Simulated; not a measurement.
All numbers below come from DFT PBE, scalar-relativistic, plane waves, PAW. Settings: cutoff 420 eV, Γ-centred meshes spaced at most about 0.3 Å⁻¹, and about 0.25 Å⁻¹ or finer for metals (2π included), Gaussian smearing. No spin polarisation.

All energies are static (0 K, no zero-point motion).

Two forms of Al2GaP2 were relaxed alike.

A. Space group P-3m1 (No. 164), trigonal, a = 3.890 Å, c = 7.933 Å. Around Al lie 3 P at 2.37 Å, 1 P at 2.59 Å and 3 Al at 2.89 Å; Ga has 6 P at 3.21 Å (long contacts); around P lie 3 Al at 2.37 Å, 1 Al at 2.59 Å and 3 Ga at 3.21 Å.

B. Space group I4/mmm (No. 139), tetragonal, a = 3.945 Å, c = 12.866 Å. Al has 4 P at 2.45 Å, 4 Al at 2.79 Å and 4 Ga at 3.77 Å; Ga has 8 P at 3.30 Å and 8 Al at 3.77 Å (long contacts); around P lie 4 Al at 2.45 Å and 4 Ga at 3.30 Å.

Question: Which would you expect to be lower, and how large is the difference?

Answer: A is lower, by 76 meV/atom. A has space group P-3m1 (No. 164), 20.8 Å³/atom and no gap on its mesh; B has the ThCr2Si2 type, space group I4/mmm (No. 139), 20.0 Å³/atom and no gap. Counting P atoms around Al and Ga (those within 1.25 times the shortest such distance or 1.15 times the sum of covalent radii; a plus sign parts nearer from farther groups; the shortest distance is added where it is long for a bond), A has Al 3+1, Ga 6 from 3.2 Å and B has Al 4, Ga 8 from 3.3 Å. The lower one is the more open, so pressure narrows the difference. Both come from invented guesses.

Weakly bound directions are ill-defined at this level, which has no dispersion term (P-3m1, I4/mmm), and this can change margins and order among such cells. In P-3m1, I4/mmm an odd number of electrons in the primitive cell allows no gap without spin; a larger cell or a magnetic state could open one. Cells relaxed within their symmetry can be saddle points.
